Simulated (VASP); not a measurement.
# La2O3 in VASP: relaxation of the atoms with PBE+D3(BJ)

Aim: the relaxation of the atoms of La2O3 with PBE+D3(BJ).

Program: VASP 6.6.1. These are calculated values, not measurements. Logs are shortened: lines on timing, memory, paths and dates and some standing lists are left out, and cuts for length are marked.

### Step 1. The structure

The cell holds a slab with vacuum, 15 atoms: a = 3.917 Å, b = 3.917 Å, c = 30.519 Å, α = 90.00°, β = 90.00°, γ = 120.00°.

The cell was built by a generator and needn't be a form met in nature.

### Step 2. Relaxation of the atoms, PBE+D3(BJ)

File INCAR:

```
SYSTEM = La2O3
ALGO = Normal ; DIPOL = 0.5 0.5 0.500
EDIFF = 1E-6 ; EDIFFG = -0.01
ENCUT = 520 ; GGA = PE
IBRION = 2 ; IDIPOL = 3
ISIF = 2 ; ISMEAR = 0
IVDW = 12 ; KPAR = 4
LASPH = .True. ; LCHARG = .False.
LDIPOL = .True. ; LREAL = .False.
LWAVE = .False. ; NELM = 120
NSW = 90 ; PREC = Accurate
SIGMA = 0.03
```

File KPOINTS:

```
k-points
0
Gamma
  8 8 1
  0 0 0
```

File POSCAR:

```
La2O3
1.0
    3.9170927900      0.0000000000      0.0000000000
   -1.9585463900      3.3923018800      0.0000000000
    0.0000000000      0.0000000000     30.5187400200
O La
9 6
Direct
    0.3333330000      0.6666670000      0.2293672700
    0.0000000000      0.0000000000      0.3002710500
    0.6666670000      0.3333330000      0.3711748200
    0.3333330000      0.6666670000      0.4290962200
    0.0000000000      0.0000000000      0.5000000000
    0.6666670000      0.3333330000      0.5709037800
    0.3333330000      0.6666670000      0.6288251800
    0.0000000000      0.0000000000      0.6997289500
    0.6666670000      0.3333330000      0.7706327300
    0.6666670000      0.3333330000      0.2513374500
    0.3333330000      0.6666670000      0.3492046400
    0.6666670000      0.3333330000      0.4510664100
    0.3333330000      0.6666670000      0.5489335900
    0.6666670000      0.3333330000      0.6507953600
    0.3333330000      0.6666670000      0.7486625500
```

Potentials or basis: VASP PAW PBE potentials, release 64 (O, La).

Command:

```
> cat potpaw_PBE.64/O/POTCAR potpaw_PBE.64/La/POTCAR > POTCAR
> mpirun -np 4 vasp_std > vasp.out
```

OUTCAR:

```text
SYSTEM = La2O3
   EDIFF = 1E-6
   EDIFFG = -0.01
   ENCUT = 520
   GGA = PE
   IBRION = 2
   ISIF = 2
   ISMEAR = 0
   IVDW = 12
   LASPH = .True.
   LREAL = .False.
   NELM = 120
   NSW = 90
   PREC = Accurate
 IVDW          = 12

 ion  position               nearest neighbor table
   1  0.333  0.667  0.229-  10 2.36  10 2.36  10 2.36
   2  0.000  0.000  0.300-  11 2.71  10 2.71  11 2.71  11 2.71  10 2.71  10 2.71
   3  0.667  0.333  0.371-  11 2.36  11 2.36  11 2.36  12 2.44
   4  0.333  0.667  0.429-  12 2.36  12 2.36  12 2.36  11 2.44
   5  0.000  0.000  0.500-  12 2.71  13 2.71  12 2.71  13 2.71  12 2.71  13 2.71
   6  0.667  0.333  0.571-  13 2.36  13 2.36  13 2.36  14 2.44
   7  0.333  0.667  0.629-  14 2.36  14 2.36  14 2.36  13 2.44
   8  0.000  0.000  0.700-  14 2.71  15 2.71  14 2.71  14 2.71  15 2.71  15 2.71
   9  0.667  0.333  0.771-  15 2.36  15 2.36  15 2.36
  10  0.667  0.333  0.251-   1 2.36   1 2.36   1 2.36   2 2.71   2 2.71   2 2.71
  11  0.333  0.667  0.349-   3 2.36   3 2.36   3 2.36   4 2.44   2 2.71   2 2.71   2 2.71
  12  0.667  0.333  0.451-   4 2.36   4 2.36   4 2.36   3 2.44   5 2.71   5 2.71   5 2.71
  13  0.333  0.667  0.549-   6 2.36   6 2.36   6 2.36   7 2.44   5 2.71   5 2.71   5 2.71
  14  0.667  0.333  0.651-   7 2.36   7 2.36   7 2.36   6 2.44   8 2.71   8 2.71   8 2.71
  15  0.333  0.667  0.749-   9 2.36   9 2.36   9 2.36   8 2.71   8 2.71   8 2.71

  LATTYP: Found a hexagonal cell.
 ALAT       =     3.9170927900
 C/A-ratio  =     7.7911710690

  Lattice vectors:

 A1 = (   3.9170927900,   0.0000000000,   0.0000000000)
 A2 = (  -1.9585463900,   3.3923018800,   0.0000000000)
 A3 = (   0.0000000000,   0.0000000000,  30.5187400200)

Analysis of symmetry for initial positions (statically):
=====================================================================
 Subroutine PRICEL returns:
 Original cell was already a primitive cell.

 Routine SETGRP: Setting up the symmetry group for a
 hexagonal supercell.

 Subroutine GETGRP returns: Found 12 space group operations
 (whereof 12 operations were pure point group operations)
 out of a pool of 24 trial point group operations.

The static configuration has the point symmetry D_3d.

Analysis of symmetry for dynamics (positions and initial velocities):
=====================================================================
 Subroutine PRICEL returns:
 Original cell was already a primitive cell.

 Routine SETGRP: Setting up the symmetry group for a
 hexagonal supercell.

 Subroutine GETGRP returns: Found 12 space group operations
 (whereof 12 operations were pure point group operations)
 out of a pool of 24 trial point group operations.

The dynamic configuration has the point symmetry D_3d.

 Subroutine INISYM returns: Found 12 space group operations
 (whereof 12 operations are pure point group operations),
 and found     1 'primitive' translations

----------------------------------------------------------------------------------------

                                     Primitive cell

  volume of cell :     405.5318

  direct lattice vectors                    reciprocal lattice vectors
     3.917092790  0.000000000  0.000000000     0.255291374  0.147392542  0.000000000
    -1.958546390  3.392301880  0.000000000     0.000000000  0.294785086  0.000000000
     0.000000000  0.000000000 30.518740020     0.000000000  0.000000000  0.032766752

  length of vectors
     3.917092790  3.917092800 30.518740020     0.294785086  0.294785086  0.032766752

  position of ions in fractional coordinates (direct lattice)
     0.333333000  0.666667000  0.229367270
     0.000000000  0.000000000  0.300271050
     0.666667000  0.333333000  0.371174820
     0.333333000  0.666667000  0.429096220
     0.000000000  0.000000000  0.500000000
     0.666667000  0.333333000  0.570903780
     0.333333000  0.666667000  0.628825180
     0.000000000  0.000000000  0.699728950
     0.666667000  0.333333000  0.770632730
     0.666667000  0.333333000  0.251337450
     0.333333000  0.666667000  0.349204640
     0.666667000  0.333333000  0.451066410
     0.333333000  0.666667000  0.548933590
     0.666667000  0.333333000  0.650795360
[... 33 lines left out ...]
     0.000000000  0.000000000  0.032766752     0.000000000  0.000000000  1.000000000

  Length of vectors
     0.036848136  0.036848136  0.032766752

  Shift w.r.t. Gamma in fractional coordinates (k-lattice)
     0.000000000  0.000000000  0.000000000

 Subroutine IBZKPT returns following result:
 ===========================================

 Found     10 irreducible k-points:

 Following reciprocal coordinates:
            Coordinates               Weight
  0.000000  0.000000  0.000000      1.000000
  0.125000 -0.000000  0.000000      6.000000
  0.250000 -0.000000  0.000000      6.000000
  0.375000  0.000000  0.000000      6.000000
  0.500000 -0.000000  0.000000      3.000000
  0.125000  0.125000  0.000000      6.000000
  0.250000  0.125000  0.000000     12.000000
  0.375000  0.125000  0.000000     12.000000
  0.250000  0.250000  0.000000      6.000000
  0.375000  0.250000  0.000000      6.000000
   k-points           NKPTS =     10   k-points in BZ     NKDIM =     10   number of bands    NBANDS=     72
   number of dos      NEDOS =    301   number of ions     NIONS =     15
   total plane-waves  NPLWV = 216000
   dimension x,y,z NGX =    30 NGY =   30 NGZ =  240
   dimension x,y,z NGXF=    60 NGYF=   60 NGZF=  480
   ions per type =               9   6
   NGX,Y,Z   is equivalent  to a cutoff of  12.73, 12.73, 13.07 a.u.
   NGXF,Y,Z  is equivalent  to a cutoff of  25.46, 25.46, 26.15 a.u.
 SYSTEM =  La2O3
   PREC   = accura    normal or accurate (medium, high low for compatibility)
   ISTART =      0    job   : 0-new  1-cont  2-samecut
   ICHARG =      2    charge: 1-file 2-atom 10-const
   ISPIN  =      1    spin polarized calculation?
   LNONCOLLINEAR =      F non collinear calculations
   LSORBIT =      F    spin-orbit coupling
   LASPH  =      T    aspherical Exc in radial PAW
   ENCUT  =  520.0 eV  38.22 Ry    6.18 a.u.   7.28  7.28 56.74*2*pi/ulx,y,z
   NELM   =    120;   NELMIN=  2; NELMDL= -5     # of ELM steps
   EDIFF  = 0.1E-05   stopping-criterion for ELM
   LREAL  =      F    real-space projection
   EDIFFG = -.1E-01   stopping-criterion for IOM
   NSW    =     90    number of steps for IOM
   IBRION =      2    ionic relax: 0-MD 1-quasi-New 2-CG
   NFREE  =      1    steps in history (QN), initial steepest desc. (CG)
   ISIF   =      2    stress and relaxation
   ISYM   =      2    0-nonsym 1-usesym 2-fastsym
   POTIM  = 0.5000    time-step for ionic-motion
   TEBEG  =    0.0;   TEEND  =   0.0 temperature during run
   PSTRESS=    0.0 pullay stress
   NELECT =     120.0000    total number of electrons
   NUPDOWN=      -1.0000    fix difference up-down
   EMIN   =  10.00;   EMAX   =-10.00  energy-range for DOS
   EFERMI =   0.00;   METHOD = LEGACY
   ISMEAR =     0;   SIGMA  =   0.03  broadening in eV -4-tet -1-fermi 0-gaus
   EFERMI_NEDOS =   21; number of points for ismear=-14 and -15
   IALGO  =     38    algorithm
   IMIX   =      4    mixing-type and parameters
     AMIX     =   0.40;   BMIX     =  1.00
     AMIX_MAG =   1.60;   BMIX_MAG =  1.00
  volume/ion in A,a.u.               =      27.04       182.44
  Fermi-wavevector in a.u.,A,eV,Ry     =   1.090922  2.061543 16.192433  1.190110
  Thomas-Fermi vector in A             =   2.227156
   LORBIT       =      0    0 simple, 1 ext, 2 COOP (PROOUT), +10 PAW based schemes
   GGA     = PE    functional components
   LHFCALC =     F    Hartree Fock is set to
   AEXX    =    0.0000 exact exchange contribution
   IVDW    =    12    specifies the selected vdW correction
   LEPSILON=     F    determine dielectric tensor
   LRPA    =     F    only Hartree local field effects (RPA)
 conjugate gradient relaxation of ions
 non-spin polarized calculation
 Gauss-broadening in eV      SIGMA  =   0.03
  energy-cutoff  :      520.00
  volume of cell :      405.53
 maximum number of plane-waves:     10979
 NGX is ok and might be reduce to    30
   NGX = 15   NGY = 15   NGZ =113

--------------------------------------- Ionic step        1  -------------------------------------------

 number of electron     119.9999975 magnetization

 Free energy of the ion-electron system (eV)
  ---------------------------------------------------
  ext. energy  EPLUGINS =         0.00000000
  ---------------------------------------------------
  free energy    TOTEN  =      -124.39822254 eV

  energy without entropy =     -124.39822254  energy(sigma->0) =     -124.39822254

------------------------ aborting loop because EDIFF is reached ----------------------------------------

 Edisp (eV)   -3.36159

 E8    (eV) :    -1.6547
[... 144 lines left out ...]
  FREE ENERGIE OF THE ION-ELECTRON SYSTEM (eV)
  ---------------------------------------------------
  free  energy   TOTEN  =      -127.7799806881 eV

  energy  without entropy=     -127.7799806881  energy(sigma->0) =     -127.77998069

[... ionic steps 4 to 19 ...]

--------------------------------------- Ionic step       20  -------------------------------------------

 number of electron     119.9999974 magnetization

 dipolmoment           0.000000      0.000000      0.000000 electrons x Angstroem

------------------------ aborting loop because EDIFF is reached ----------------------------------------

 Edisp (eV)   -3.35341

 E8    (eV) :    -1.6502
[... 97 lines left out ...]
--------------------------------------- Ionic step       22  -------------------------------------------

 number of electron     119.9999974 magnetization

 dipolmoment           0.000000      0.000000     -0.000000 electrons x Angstroem

 Free energy of the ion-electron system (eV)
  ---------------------------------------------------
  ext. energy  EPLUGINS =         0.00000000
  ---------------------------------------------------
  free energy    TOTEN  =      -124.42798365 eV

  energy without entropy =     -124.42798365  energy(sigma->0) =     -124.42798365

 E-fermi :   1.6395     XC(G=0):  -6.7769

 val. band max:        1.4077509967   @ k =   0.2500   0.2500   0.0000
 cond. band min:       5.3936961984   @ k =   0.5000  -0.0000   0.0000
 fundamental gap:      3.9859452016
 Fermi energy:         1.6394508054

 k-point     1 :       0.0000    0.0000    0.0000
  band No.  band energies     occupation
      1     -28.5053      2.00000
      2     -28.5051      2.00000
      3     -28.3166      2.00000
      4     -28.2583      2.00000
      5     -28.1676      2.00000
      6     -28.1132      2.00000
[... 739 lines left out ...]
     71       6.3940      0.00000
     72       6.4348      0.00000

------------------------ aborting loop because EDIFF is reached ----------------------------------------

 vacuum level on the upper side and lower side of the slab       (xc-potential included)        -0.206        -0.206

 Edisp (eV)   -3.35294

 E8    (eV) :    -1.6499

  FORCE on cell =-STRESS in cart. coord.  units (eV):
  Direction    XX          YY          ZZ          XY          YZ          ZX
  --------------------------------------------------------------------------------------
  -------------------------------------------------------------------------------------
  Total      -4.66160    -4.66160    -0.09513    -0.00000     0.00000    -0.00000
  in kB     -18.41708   -18.41708    -0.37584    -0.00000     0.00000    -0.00000
  external pressure =      -12.40 kB  Pullay stress =        0.00 kB
[... 30 lines left out ...]
  FREE ENERGIE OF THE ION-ELECTRON SYSTEM (eV)
  ---------------------------------------------------
  free  energy   TOTEN  =      -127.7809264032 eV

  energy  without entropy=     -127.7809264032  energy(sigma->0) =     -127.78092640

 reached required accuracy - stopping structural energy minimisation

 vacuum level on the upper side and lower side of the slab         6.767         6.767
```

It took 42 min on 4 MPI ranks of Intel Xeon Platinum 8488C (Sapphire Rapids), shared host; peak memory 0.7 GiB.

Results:

```yaml
Free_energy: -127.7809 eV
Energy_gained_by_relaxing: 1.4 meV/atom
Ionic_steps: 22
Largest_force_after_relaxing: 0.009 eV/Å
Band_gap_on_the_k_mesh: 3.99 eV, indirect (least direct gap 4.03 eV)
Dispersion_energy_per_atom: -0.224 eV
```

Forces in eV/Å, atoms in the order of the input:
```
O    0.000  0.000 -0.009
O    0.000  0.000 -0.001
O    0.000  0.000  0.001
O    0.000  0.000  0.007
O    0.000  0.000  0.000
O    0.000  0.000 -0.007
O    0.000  0.000 -0.001
O    0.000  0.000  0.001
O    0.000  0.000  0.009
La   0.000  0.000  0.007
La   0.000  0.000 -0.009
La   0.000  0.000 -0.003
La   0.000  0.000  0.003
La   0.000  0.000  0.009
La   0.000  0.000 -0.007
```

Step by step:
```tsv
step	energy change (eV)	largest force (eV/Å)	pressure (GPa)
1	0.0000	0.4692	-1.31
2	-0.0197	0.0853	-1.17
3	-0.0202	0.0488	-1.15
4	-0.0205	0.0312	-1.17
5	-0.0206	0.0319	-1.18
6	-0.0207	0.0134	-1.17
7	-0.0207	0.0123	-1.17
8	-0.0207	0.0122	-1.17
9	-0.0208	0.0128	-1.17
10	-0.0208	0.0157	-1.17
11	-0.0208	0.0126	-1.18
12	-0.0208	0.0112	-1.19
13	-0.0209	0.0199	-1.20
14	-0.0209	0.0143	-1.21
15	-0.0210	0.0176	-1.22
16	-0.0210	0.0122	-1.23
17	-0.0211	0.0183	-1.24
18	-0.0211	0.0109	-1.23
19	-0.0211	0.0132	-1.23
20	-0.0211	0.0106	-1.23
21	-0.0211	0.0115	-1.23
22	-0.0211	0.0094	-1.24
```

Final structure:
```cif
data_structure
_symmetry_space_group_name_H-M 'P 1'
_symmetry_Int_Tables_number 1
_cell_length_a 3.9171
_cell_length_b 3.9171
_cell_length_c 30.5187
_cell_angle_alpha 90.000
_cell_angle_beta 90.000
_cell_angle_gamma 120.000
_cell_volume 405.53
loop_
_atom_site_label
_atom_site_type_symbol
_atom_site_fract_x
_atom_site_fract_y
_atom_site_fract_z
_atom_site_occupancy
O1 O 0.33333 0.66667 0.22963 1
O2 O 0.00000 0.00000 0.29998 1
O3 O 0.66667 0.33333 0.37080 1
O4 O 0.33333 0.66667 0.42915 1
O5 O 0.00000 0.00000 0.50000 1
O6 O 0.66667 0.33333 0.57085 1
O7 O 0.33333 0.66667 0.62920 1
O8 O 0.00000 0.00000 0.70002 1
O9 O 0.66667 0.33333 0.77037 1
La1 La 0.66667 0.33333 0.25003 1
La2 La 0.33333 0.66667 0.34908 1
La3 La 0.66667 0.33333 0.45084 1
La4 La 0.33333 0.66667 0.54916 1
La5 La 0.66667 0.33333 0.65092 1
La6 La 0.33333 0.66667 0.74997 1
```

Caveat: spin-orbit coupling is left out, which moves the levels of the heavy elements.
